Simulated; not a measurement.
An input:

```yaml
crystal:
  lattice:
    - [0.0, 2.2639384056, 2.2639384056]
    - [2.2639384056, 0.0, 2.2639384056]
    - [2.2639384056, 2.2639384056, 0.0]
  atoms:
    - { symbol: Zr, position: [0.0, 0.0, 0.0] }
hamiltonian:
  xc: pbe
  pseudopotentials:
    kind: paw
    paw:
      Zr: "pseudopotentials/Zr.paw"
basis:
  ecutwfc: 420
  fft_grid_basis: typed
kpoints:
  mp_grid: { grid: [20, 20, 20], shift: [0, 0, 0] }
magnetization:
  spin_polarized: false
scf:
  occupations: { method: fermi_dirac, width: 0.1 }
```

and its output:

```
Engine: dft, x86_64-unknown-linux-gnu
Pseudopotentials: kind: paw
Pseudopotential: Zr, paw, valence charge 12, recommended cutoff 420 eV (normal) 
Functional definition: PBE
  parameter kappa = 0.804
  parameter beta = 0.06672455060314922
  exchange = pbe_x(kappa = kappa, mu = beta*pi^2/3)
  correlation = pbe_c(beta = beta)
Crystal: 1 atoms, lattice volume = 23.207 Å³
Basis set: ecut = 420 eV, 459 PW (Γ)
Bands: 10, of which v1, the nominal top of the filled ones, is band 6 counted from 1 (5 counted from 0)
Symmetry: 48 space group operations
Space group: Fm-3m (ITA 225), of the structure as read, at distance tolerance 2.9e-5 Å
k-points: 256 of 8000
Non-local potential: Zr, projectors of the file, l = 0: 3, l = 1: 2, l = 2: 2, l = 3: 2
PAW form: soft (Blöchl's): semilocal exchange-correlation on the pseudo side does not see the compensation charge
PAW one-centre angular grid: Zr, 590 points (default); XC on 64 Gauss nodes
Initial density: superposition of atomic densities (neutral atoms: chi_scale 0, normalization atom), corrected by the library's trained network
Initial wavefunctions: pseudopotential atomic-orbital guess
Functional: x = pbe(κ = 0.804, μ = 0.2195149727645171), c = pbe(β = 0.06672455060314922)
SCF iter   1: F=—  HF=-4183.822060 eV  |F-HF|=—  |Δ(HF+E_count)|=         —  Δρ=2.23e-3  dr2=6.78e-4  ethr=1.77e-3  ⟨swp⟩=5.0  Hψ=14307  notcnv=0
SCF iter   2: F=—  HF=-4183.821865 eV  |F-HF|=—  |Δ(HF+E_count)|=   1.95e-4  Δρ=1.38e-3  dr2=2.87e-4  ethr=5.65e-6  ⟨swp⟩=2.1  Hψ=5187  notcnv=0
SCF iter   3: F=—  HF=-4183.821953 eV  |F-HF|=—  |Δ(HF+E_count)|=   8.81e-5  Δρ=2.62e-4  dr2=6.17e-6  ethr=2.39e-6  ⟨swp⟩=2.0  Hψ=3060  notcnv=0
SCF iter   4: F=—  HF=-4183.821953 eV  |F-HF|=—  |Δ(HF+E_count)|=   2.23e-7  Δρ=1.14e-4  dr2=1.10e-6  ethr=5.14e-8  ⟨swp⟩=1.0  Hψ=2561  notcnv=0
iter 5 did not close the SCF: its close was put off for the readings that it lacked (scf_convergence_deferred on its scf_iter line)
SCF iter   5: F=-4183.821953 eV  HF=-4183.821953 eV  |F-HF|=6.81e-9  |Δ(HF+E_count)|=   1.94e-7  Δρ=1.56e-5  dr2=1.97e-8  ethr=9.18e-9  ⟨swp⟩=2.0  Hψ=4083  notcnv=0
SCF iter   6: F=-4183.821953 eV  HF=-4183.821953 eV  |F-HF|=5.25e-10  |Δ(HF+E_count)|=   5.65e-9  Δρ=1.52e-6  dr2=6.44e-10  ethr=1.64e-10  ⟨swp⟩=1.0  Hψ=7234  notcnv=0
SCF 1 converged in 6 iterations: F = -4183.821953 eV  dr2 = 6.44e-10
SCF converged after 6 iterations
Free energy (F): -4183.821953 eV
Harris-Foulkes:  -4183.821953 eV  (|F-HF|=5.25e-10)
Internal energy: -4183.772248 eV  (E = F + TS)
E sigma→0 (E₀):  -4183.797101 eV
Entropy (-TS):   -0.049705 eV (-49.705 meV/atom)
Fermi energy:    13.944821 eV
--- Per-component energies (eV) ---
  E_band       = -95.939329
  E_kinetic    = 332.820288
  E_local      = -625.437116  (includes V_loc(G=0)·N_el)
  E_nonlocal   = 80.621738
  E_hartree    = 193.660337
  E_xc         = -161.459165
  E_vxc        = -190.668497  (∫ρ·V_xc dr)
  E_paw        = -2954.155630  (= ΣΔE_a)
  E_vpaw       = -80.597125  (= ΣTr[D̂ρ^β])
  E_aug_tail   = 0.000025  (compensation charges beyond the density's cutoff)
  E_ewald      = -1049.822724
  E_smearing   = -0.049705  (= −TS)
  E_closure    = 0.000000  (closes the sum)
  Σ components = -4183.821953   (vs F -4183.821953, Δ=0.00e0)
```

Cost: the run behind this took 5 s of wall time on one thread (processor not recorded). The program was a development build.
